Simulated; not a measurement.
The elements of this relaxed trial crystal are hidden behind letters.

```
lattice vectors (Å)
   1.6920    0.9769   14.4167
  -1.6920    0.9769   14.4167
   0.0000   -1.9538   14.4167
fractional positions
X 0.0000 0.0000 0.0000
X 0.6006 0.6006 0.6006
X 0.2026 0.2026 0.2026
X 0.7974 0.7974 0.7974
X 0.3994 0.3994 0.3994
Z 0.5000 0.5000 0.5000
```

Theory: DFT PBE, scalar-relativistic, plane waves, PAW. The final run on the 6-atom cell used 420 eV, a Γ-centred 12×12×12 mesh, 0.10 eV smearing and no spin polarisation.

| Property | Result |
| --- | --- |
| Space group | R-3m (No. 166) |
| Conventional cell | a = 3.384 Å, c = 43.250 Å |
| Volume per atom | 23.83 Å³ |
| Density | 6.90 g/cm³ |
| Energy over the elements | +0.23 eV/atom |
| Gap on the 12×12×12 mesh of the 6-atom cell | 0 eV (a metal) |

Energies are uncorrected and count from the elements' standard states at the same level.

Question: X is a p-block element of period 5 and Z is an s-block element of period 1. Which elements are they?

Answer: X = Sn, Z = H, so the formula is Sn5H. Density times volume gives a mean mass of 6.90 × 23.83/1.6605 = 99.0 u per atom, and this set has 99.1 u. Among the elements that the hints allow, noble gases aside, only these give it. Sn on a site of symmetry -3m is surrounded by 12 Sn at 3.38–3.46 Å; Sn on a site of symmetry 3m has 12 Sn at 3.38–3.46 Å; H is surrounded by 6 Sn at 2.50 Å; 1 more site not described.

The cell is a metal run without spin; a magnetic state may lie lower. Symmetry constrained the relaxation, so the result can be a saddle point. Another cell of the same search, in P-3m1, lies 152 meV/atom lower, so this cell isn't the stable form at this level.

Timing: 3 of the runs behind this (PBE cell relaxation; inputs of 6 to 12 atoms) took 36 s to 9.7 min of wall time each, on one thread of Arm Neoverse V2. Launch command: `dft run input.yaml --threads 1 --pin off --max-ram 2560MiB --backend cpu --events-out ev --progress --plain --runs-dir out`. The hosts were shared, and the program was a development build.
